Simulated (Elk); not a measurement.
# Cu (bcc type) with the speed of light scaled

```
CELL_PARAMETERS angstrom
-1.39591 1.39591 1.39591
1.39591 -1.39591 1.39591
1.39591 1.39591 -1.39591
ATOMIC_POSITIONS crystal
Cu 0.00000 0.00000 0.00000
```

The cell is a prototype at a set volume, not relaxed; it needn't be the stable phase.

All numbers are LDA results (scalar-relativistic) from Elk 11.2.3 (with local patches), with a Γ-centred 19×19×19 k mesh, Fermi–Dirac smearing of 0.082 eV, R·Kmax = 7.5, lmax = 8, sphere radii Cu 2.17 bohr, no spin polarisation. Methods: all-electron APW+lo with Dirac cores.

Elk's basis wasn't converged run by run.

The speed of light is multiplied by the factor in the first column at a fixed cell: 100 is the non-relativistic limit, and factors under 1 make relativity stronger than in nature. Core levels are depths below the Fermi level (valence top where gapped); d and s states are counted within 12 eV under the Fermi level.

```
c/c0  N(EF), interpolated DOS (states/eV/atom)  Cu 3s (eV)  Cu 2p splitting (eV)  centre of filled d (eV)  filled s in the sphere (e)  sphere electrons − Z, Cu
0.85                                      0.31       113.4                 28.58                    -2.97                        0.42                         ?
   1                                      0.31       111.9                 20.45                        ?                           ?                    -1.146
 1.5                                      0.30       109.8                  8.96                    -3.09                        0.40                    -1.140
   3                                      0.30       108.5                  2.22                    -3.13                        0.40                    -1.136
 100                                      0.30       108.1                  0.00                    -3.15                        0.40                    -1.135
```

Question: What belongs in the row "0.85", column "sphere electrons − Z, Cu"?

Answer: -1.150.

Question: Fill in "centre of filled d (eV)" for the row "1".

Answer: -3.01.

Question: Give the missing entry: row "1", column "filled s in the sphere (e)".

Answer: 0.41.

Cost: 5 timed runs behind this needed 19 to 20 s of wall time each (median 19 s), on one thread of Intel Xeon Platinum 8488C (Sapphire Rapids). Launch command: `OMP_NUM_THREADS=1 elk`. The hosts were shared with other jobs, which can slow a run.
